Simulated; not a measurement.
**Electric field gradients in SnC2S2N2**

The cell is a COD entry, its atoms then relaxed with PBE in this cell.

```cif
data_SnC2S2N2
_symmetry_space_group_name_H-M 'P-1'
_symmetry_Int_Tables_number 2
_cell_length_a 4.8792
_cell_length_b 5.6694
_cell_length_c 10.1845
_cell_angle_alpha 100.369
_cell_angle_beta 97.316
_cell_angle_gamma 93.225
loop_
_atom_site_label
_atom_site_type_symbol
_atom_site_symmetry_multiplicity
_atom_site_Wyckoff_symbol
_atom_site_fract_x
_atom_site_fract_y
_atom_site_fract_z
Sn Sn 2 i 0.6773 0.1912 0.2430
C3 C 2 i 0.3103 0.6018 0.1253
C5 C 2 i 0.2990 0.2495 0.5025
S7 S 2 i 0.2357 0.8642 0.0934
S9 S 2 i 0.1240 0.2809 0.6291
N11 N 2 i 0.3540 0.4088 0.1475
N13 N 2 i 0.4176 0.2233 0.4075
```

One atom of each set is listed.

Computed with an electronic-structure code: DFT, r2SCAN, plane waves and PAW, scalar-relativistic, 500 eV cutoff, Γ-centred 6×5×3 k-points, Fermi–Dirac smearing 0.02 eV.

V_zz is the principal component of the electric field gradient with the largest magnitude, η = (V_xx − V_yy)/V_zz and C_Q = eQV_zz/h. ν_Q = 3|C_Q|/[2I(2I − 1)].

³³S: I = 3/2, Q = -69.40 mb; ¹⁴N: I = 1, Q = 20.44 mb. Nuclear quadrupole moments: year-2017 set (Pyykkö).

```csv
site,atoms,first shell,C_Q (MHz),η,ν_Q (MHz)
S7,2,1 C at 1.63 Å; also 1 Sn at 2.85 Å,-33.6,0.37,16.8
S9,2,1 C at 1.62 Å; also 2 Sn at 3.09–3.32 Å,-33.3,0.25,16.6
N11,2,"1 C at 1.18 Å, 1 Sn at 2.28 Å, angle 144°",-1.39,0.46,2.09
N13,2,"1 C at 1.18 Å, 1 Sn at 2.21 Å, angle 174°",-0.666,0.33,0.999
```

At S7 and S9 V_zz points along its bond to C (within 4°) in each case. At N11 and N13 V_zz points along the shorter of its two bonds, to C (within 10°) in each case.

Sn, C have no stable isotope with a ground-state quadrupole moment in the table, so these sites are left out.

The largest force is 0.7 eV/Å, so the atoms aren't at the calculated equilibrium and relaxing them would move these values. Without spin–orbit coupling (the program notes it for Sn) the gradients can shift by some per cent, and by up to a factor of two, as the program warns.

The run behind this (14 atoms in its input) needed 1.8 min of wall time on one thread of Arm Neoverse V2, with a peak memory of 1.3 GiB. Command: `dft run input.yaml --threads 1 --pin off --max-ram 3072MiB --backend cpu --events-out ev --progress --plain --runs-dir out`. The host was shared, so the time is rough. The program was a development build.
